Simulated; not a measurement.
**Relaxing gold (A15)**

Theory: DFT, PBE, plane waves (420 eV) with PAW, scalar-relativistic.

k-point mesh 5×5×5, Fermi-Dirac smearing 0.1 eV, no spin polarisation. Cell and atoms relax.

Starting structure:

```cif
data_structure
_symmetry_space_group_name_H-M 'P 1'
_symmetry_Int_Tables_number 1
_cell_length_a 5.1383
_cell_length_b 5.1383
_cell_length_c 5.1383
_cell_angle_alpha 90.000
_cell_angle_beta 90.000
_cell_angle_gamma 90.000
_cell_volume 135.66
loop_
_atom_site_label
_atom_site_type_symbol
_atom_site_fract_x
_atom_site_fract_y
_atom_site_fract_z
_atom_site_occupancy
Au1 Au 0.00000 0.00000 0.00000 1
Au2 Au 0.50000 0.50000 0.50000 1
Au3 Au 0.25000 0.00000 0.50000 1
Au4 Au 0.75000 0.00000 0.50000 1
Au5 Au 0.50000 0.25000 0.00000 1
Au6 Au 0.50000 0.75000 0.00000 1
Au7 Au 0.00000 0.50000 0.25000 1
Au8 Au 0.00000 0.50000 0.75000 1
```

The pressure at the start is 15.4 GPa. By how much does the volume change?

From 16.96 to 18.59 Å³ per atom, 9.7 %. The final cell has a = 5.299 Å.

How much energy does the relaxation gain?

70.9 meV per atom.

Path of the relaxation (the plane waves are chosen anew near the end, which can shift the energy a little):

| step | E − E(final) (meV/atom) | V (Å³/atom) | P (GPa) | max force (eV/Å) |
| --- | --- | --- | --- | --- |
| 0 | 70.87 | 16.957 | 15.43 | 0.000 |
| 1 | 18.72 | 19.560 | -5.60 | 0.000 |
| 2 | 1.38 | 18.792 | -1.32 | 0.000 |
| 3 | 0.49 | 18.595 | -0.01 | 0.000 |
| 4 | 0.00 | 18.595 | -0.03 | 0.000 |

The PBE relaxation behind this (8 atoms in its input) took 28 s of wall time on 2 threads (processor not recorded). The program was a development build.
